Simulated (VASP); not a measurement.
# BeSe in VASP: one cell, several levels of theory, part 2 of 2

VASP 6.6.1, plane waves, PAW.

**3. r2SCAN at this geometry**

The input, INCAR:

```
ENCUT = 520.000000
SIGMA = 0.010000
EDIFF = 1.00e-07
ALGO = Normal
METAGGA = R2SCAN
PREC = Accurate
IBRION = -1
ISIF = 2
ISMEAR = 0
NBANDS = 11
NELM = 120
NSW = 0
LASPH = .TRUE.
LCHARG = .FALSE.
LWAVE = .FALSE.
LREAL = .FALSE.
```

The input, KPOINTS:

```
KPOINTS created by Atomic Simulation Environment
0
Gamma
8 8 8
0 0 0
```

The input, KPOINTS_OPT:

```
special points
6
Reciprocal
0.0000000000 0.0000000000 0.0000000000 1
-0.5000000000 -0.5000000000 0.0000000000 1
-0.3750000000 -0.3750000000 0.2500000000 1
-0.3750000000 0.0000000000 0.3750000000 1
0.0000000000 0.0000000000 0.5000000000 1
-0.5000000000 -0.2500000000 0.2500000000 1
```

The input, POSCAR:

```
Be Se
 1.0000000000000000
    -0.0099369862000000    2.5810353763000000    2.5810353763000000
     2.5810353763000000   -0.0099369862000000    2.5810353763000000
     2.5710983901000000    2.5710983901000000    0.0000000000000000
 Be  Se
   1   1
Cartesian
 -0.0000000000000000 -0.0000000000000000 -0.0019870982556248
  1.2855491950500000  1.2855491950500000  1.2925047864056247
```

On the command line:

```
$ mpirun -np 1 vasp_std
```

Printed to the terminal (iteration lines stand in OSZICAR):

```text
POSCAR found type information on POSCAR BeSe
 POSCAR found :  2 types and       2 ions
 -----------------------------------------------------------------------------
|                                                                             |
|                                                                             |
|     You enforced a specific xc type in the INCAR file but a different       |
|     I HOPE YOU KNOW WHAT YOU ARE DOING!                                     |
|                                                                             |
 -----------------------------------------------------------------------------

 LDA part: xc-table for (None), standard interpolation
 POSCAR, INCAR and KPOINTS ok, starting setup
 FFT: planning ... GRIDC
 FFT: planning ... GRID_SOFT
 FFT: planning ... GRID
 WAVECAR not read
 entering main loop
 Start KPOINTS_OPT (optional k-point list driver)
k-point batch [1-6\6]
```

OSZICAR:

```text
N       E                     dE             d eps       ncg     rms          rms(c)
DAV:   1     0.100184842257E+02    0.10018E+02   -0.37224E+03  2090   0.624E+02
DAV:   2    -0.205319055887E+02   -0.30550E+02   -0.29467E+02  2742   0.111E+02
DAV:   3    -0.218084086861E+02   -0.12765E+01   -0.12744E+01  2729   0.236E+01
DAV:   4    -0.218133474999E+02   -0.49388E-02   -0.49383E-02  2450   0.165E+00
DAV:   5    -0.218133631439E+02   -0.15644E-04   -0.15644E-04  2595   0.969E-02    0.372E+00
DAV:   6    -0.205218761898E+02    0.12915E+01   -0.26632E-01  2240   0.331E+00    0.260E+00
DAV:   7    -0.205260659495E+02   -0.41898E-02   -0.11132E-01  2529   0.231E+00    0.317E-01
DAV:   8    -0.205275792501E+02   -0.15133E-02   -0.26205E-03  2708   0.359E-01    0.132E-01
DAV:   9    -0.205281589839E+02   -0.57973E-03   -0.71711E-04  2455   0.203E-01    0.551E-02
DAV:  10    -0.205281547625E+02    0.42214E-05   -0.37103E-05  2612   0.461E-02    0.172E-02
DAV:  11    -0.205281554428E+02   -0.68033E-06   -0.61898E-06  2478   0.111E-02    0.562E-03
DAV:  12    -0.205281559666E+02   -0.52377E-06   -0.34778E-07  2463   0.444E-03    0.643E-04
DAV:  13    -0.205281559805E+02   -0.13900E-07   -0.29490E-08  1469   0.107E-03
   1 F= -.20528156E+02 E0= -.20528156E+02  d E =-.108312E-63
       N       E                     dE             ncg
DAV:   1     0.104597700352E+04   -0.16960E+04      132
DAV:   2     0.863154445178E+03   -0.18282E+03      177
DAV:   3     0.857233321480E+03   -0.59211E+01      176
DAV:   4     0.857215153518E+03   -0.18168E-01      177
DAV:   5     0.857215108848E+03   -0.44670E-04      159
DAV:   6     0.857215108563E+03   -0.28508E-06      174
DAV:   7     0.857215108562E+03   -0.15980E-08      143
```

OUTCAR, selected sections:

```text
k-points           NKPTS =     95   k-points in BZ     NKDIM =     95   number of bands    NBANDS=     11

   NELECT =       8.0000    total number of electrons

   dimension x,y,z NGX =    28 NGY =   28 NGZ =   28
   dimension x,y,z NGXF=    56 NGYF=   56 NGZF=   56

  energy-cutoff  :      520.00
  volume of cell :       34.39
      direct lattice vectors                 reciprocal lattice vectors
    -0.009936986  2.581035376  2.581035376    -0.192977744  0.192977744  0.193720708
     2.581035376 -0.009936986  2.581035376     0.192977744 -0.192977744  0.193720708
     2.571098390  2.571098390  0.000000000     0.194469415  0.194469415 -0.193720708

 k-points in reciprocal lattice and weights: KPOINTS created by Atomic Simulation Env
   0.00000000  0.00000000  0.00000000       0.002
   0.12500000  0.00000000  0.00000000       0.008
   0.25000000  0.00000000  0.00000000       0.008
   0.37500000  0.00000000  0.00000000       0.008
   0.50000000  0.00000000  0.00000000       0.004
   0.12500000  0.12500000  0.00000000       0.004
   0.25000000  0.12500000  0.00000000       0.008
   0.37500000  0.12500000  0.00000000       0.008
[... 87 more k-points ...]

 E-fermi :   3.1607

 k-point     1 :       0.0000    0.0000    0.0000
  band No.  band energies     occupation
      1     -11.2479      2.00000
      2       2.9858      2.00000
      3       3.0142      2.00000
      4       3.0442      2.00000
      5       8.0477      0.00000
      6       8.5611      0.00000
      7       8.6165      0.00000
      8       8.6546      0.00000
      9      15.9393      0.00000
     10      16.1307      0.00000
     11      16.1317      0.00000

 k-point     2 :       0.1250    0.0000    0.0000
  band No.  band energies     occupation
      1     -11.0902      2.00000
      2       1.6989      2.00000
      3       2.8018      2.00000
      4       2.8372      2.00000
      5       8.2425      0.00000
      6       8.9480      0.00000
      7       9.0063      0.00000
      8       9.7221      0.00000
      9      15.2334      0.00000
     10      15.2643      0.00000
     11      16.1514      0.00000

 k-point     3 :       0.2500    0.0000    0.0000
  band No.  band energies     occupation
      1     -10.6618      2.00000
      2      -0.4252      2.00000
      3       2.3958      2.00000
      4       2.4231      2.00000
      5       8.1273      0.00000
      6       9.5056      0.00000
      7       9.5552      0.00000
      8      12.0156      0.00000
      9      14.9128      0.00000
     10      14.9845      0.00000
     11      15.9877      0.00000

 k-point     4 :       0.3750    0.0000    0.0000
  band No.  band energies     occupation
      1     -10.1354      2.00000
      2      -2.1176      2.00000
      3       2.0669      2.00000
      4       2.0874      2.00000
      5       8.0036      0.00000
      6       9.6168      0.00000
      7       9.6564      0.00000
      8      13.5482      0.00000
      9      16.1932      0.00000
     10      16.3255      0.00000
     11      16.3322      0.00000

 k-point     5 :       0.5000    0.0000    0.0000
  band No.  band energies     occupation
      1      -9.8724      2.00000
      2      -2.7850      2.00000
      3       1.9465      2.00000
      4       1.9643      2.00000
      5       7.9551      0.00000
      6       9.5623      0.00000
      7       9.6002      0.00000
      8      13.8087      0.00000
      9      17.4357      0.00000
     10      18.0603      0.00000
     11      18.1817      0.00000

 k-point     6 :       0.1250    0.1250    0.0000
  band No.  band energies     occupation
      1     -11.0358      2.00000
      2       1.9156      2.00000
      3       2.3760      2.00000
      4       2.4469      2.00000
      5       8.0920      0.00000
      6       9.3488      0.00000
      7       9.5507      0.00000
      8       9.6215      0.00000
      9      13.8172      0.00000
     10      16.4716      0.00000
     11      16.7036      0.00000

 k-point     7 :       0.2500    0.1250    0.0000
  band No.  band energies     occupation
      1     -10.6946      2.00000
      2       0.2047      2.00000
      3       1.9665      2.00000
      4       2.0988      2.00000
      5       8.1767      0.00000
      6       9.4725      0.00000
      7      10.4282      0.00000
      8      10.8454      0.00000
      9      13.8052      0.00000
     10      16.3846      0.00000
     11      17.1633      0.00000

 k-point     8 :       0.3750    0.1250    0.0000
  band No.  band energies     occupation
      1     -10.1888      2.00000
      2      -1.5542      2.00000
      3       1.6282      2.00000
      4       1.6700      2.00000
      5       8.3487      0.00000
      6       9.6681      0.00000
      7      10.6195      0.00000
      8      11.6889      0.00000
      9      15.6990      0.00000
     10      16.9571      0.00000
     11      17.3152      0.00000

 k-point     9 :       0.5000    0.1250    0.0000
  band No.  band energies     occupation
      1      -9.8122      2.00000
      2      -2.5448      2.00000
      3       1.2067      2.00000
      4       1.6586      2.00000
      5       8.4223      0.00000
      6       9.6203      0.00000
      7      10.3493      0.00000
      8      13.4043      0.00000
      9      15.9564      0.00000
     10      18.1817      0.00000
     11      18.3237      0.00000

 k-point    10 :      -0.3750    0.1250    0.0000
  band No.  band energies     occupation
      1      -9.9046      2.00000
      2      -2.3187      2.00000
      3       1.0275      2.00000
      4       1.9269      2.00000
      5       8.6049      0.00000
      6       9.7175      0.00000
      7      10.0851      0.00000
      8      13.6681      0.00000
      9      15.7407      0.00000
     10      16.1388      0.00000
     11      18.4178      0.00000

 k-point    11 :      -0.2500    0.1250    0.0000
  band No.  band energies     occupation
      1     -10.3715      2.00000
      2      -1.0118      2.00000
      3       1.1859      2.00000
      4       2.3808      2.00000
      5       8.8000      0.00000
      6       9.7556      0.00000
      7       9.9251      0.00000
      8      12.0423      0.00000
      9      14.0916      0.00000
     10      16.3217      0.00000
     11      17.5249      0.00000

 k-point    12 :      -0.1250    0.1250    0.0000
  band No.  band energies     occupation
      1     -10.8424      2.00000
      2       0.6681      2.00000
      3       1.8174      2.00000
      4       2.7963      2.00000
      5       8.7434      0.00000
      6       9.1743      0.00000
      7       9.4543      0.00000
      8      10.8329      0.00000
      9      14.0686      0.00000
     10      15.2741      0.00000
     11      17.0910      0.00000

 k-point    13 :       0.2500    0.2500    0.0000
  band No.  band energies     occupation
      1     -10.4580      2.00000
      2       0.0551      2.00000
      3       1.3285      2.00000
      4       1.4140      2.00000
      5       7.3304      0.00000
      6       9.3475      0.00000
      7      11.6944      0.00000
      8      11.7238      0.00000
      9      13.8782      0.00000
     10      17.4786      0.00000
     11      18.3026      0.00000

 k-point    14 :       0.3750    0.2500    0.0000
  band No.  band energies     occupation
      1     -10.0372      2.00000
      2      -1.0979      2.00000
      3       0.7641      2.00000
      4       1.0709      2.00000
      5       7.3890      0.00000
      6       9.1956      0.00000
      7      12.0130      0.00000
      8      12.4302      0.00000
      9      16.0246      0.00000
     10      18.3214      0.00000
     11      18.4433      0.00000

 k-point    15 :       0.5000    0.2500    0.0000
  band No.  band energies     occupation
      1      -9.6518      2.00000
      2      -1.9834      2.00000
      3       0.0239      2.00000
      4       1.0520      2.00000
      5       7.6664      0.00000
      6      10.6226      0.00000
      7      11.8312      0.00000
      8      12.2237      0.00000
      9      16.5858      0.00000
     10      18.3504      0.00000
     11      18.8950      0.00000

 k-point    16 :      -0.3750    0.2500    0.0000
  band No.  band energies     occupation
      1      -9.6035      2.00000
      2      -2.0489      2.00000
      3      -0.4458      2.00000
      4       1.3590      2.00000
      5       8.0766      0.00000
      6      11.5586      0.00000
      7      11.6726      0.00000
      8      13.1240      0.00000
      9      14.2963      0.00000
     10      15.7280      0.00000
     11      19.8773      0.00000

[... the tables of k-points 17 to 95 left out ...]

  Total        0.0572605      0.0572605      0.0561013      0.1169072      0.0000000      0.0000000
  in kB        2.6678432      2.6678432      2.6138346      5.4468631      0.0000000      0.0000000
  external PRESSURE =       2.6498403 kB  Pullay stress =       0.0000000 kB

 POSITION                                       TOTAL-FORCE (eV/Angst)
 -----------------------------------------------------------------------------------
      2.57110      2.57110      5.16008        -0.000000     -0.000000     -0.000786
      1.28555      1.28555      1.29250         0.000000      0.000000      0.000786
 -----------------------------------------------------------------------------------
    total drift:                                0.000000      0.000000      0.000074

  FREE ENERGIE OF THE ION-ELECTRON SYSTEM (eV)
  ---------------------------------------------------
  free  energy   TOTEN  =       -20.5281559805 eV

  energy  without entropy=      -20.5281559805  energy(sigma->0) =      -20.52815598
```

Hardware: 1 MPI rank of Intel Xeon Platinum 8488C, shared host.

The levels at the points of KPOINTS_OPT are read from vasprun.xml.

Levels at the named points, in eV from the top of band v (v: the last filled band by count, c: the next):

```csv
point,v−1,v,c,c+1
Γ,-0.03,0.00,5.00,5.52
X,-2.76,-2.66,3.09,4.65
U,-4.06,-2.31,4.18,7.46
K,-4.08,-2.26,4.23,7.37
L,-1.14,-1.12,4.85,6.48
W,-3.87,-3.32,6.59,7.86
```

r2SCAN gives an indirect gap of 3.09 eV, from Γ to X; the least direct gap is 5.00 eV. Pressure: 0.26 GPa; the forces vanish within 0.01 eV/Å.

**4. Results**

The summary covers parts 1 to 2.

```
 level  gap (eV)  pressure (GPa)  unnamed: gap (eV)  unnamed: pressure (GPa)
   PBE      2.61            0.89              2.63                    0.70
r2SCAN      3.09            0.26              3.09                    0.00
```

What this shows: The gap runs from 2.61 eV (PBE) to 3.09 eV (r2SCAN). The pressure is highest with PBE (0.9 GPa) and lowest with r2SCAN (0.3 GPa), which orders the cells that they would relax to. The two programs agree on the gap within 0.02 eV, far less than the spread between functionals. Datasets and cutoffs are each program's own. VASP's cell holds 8 valence electrons and the unnamed code's 18.

Wall time of the runs with 2 atoms in the input: PBE single point, 31 s; r2SCAN single point, 1.8 min. They ran on one MPI rank of Intel Xeon Platinum 8488C. The times give a sense of scale, and aren't a controlled comparison. The machines were shared with other jobs.
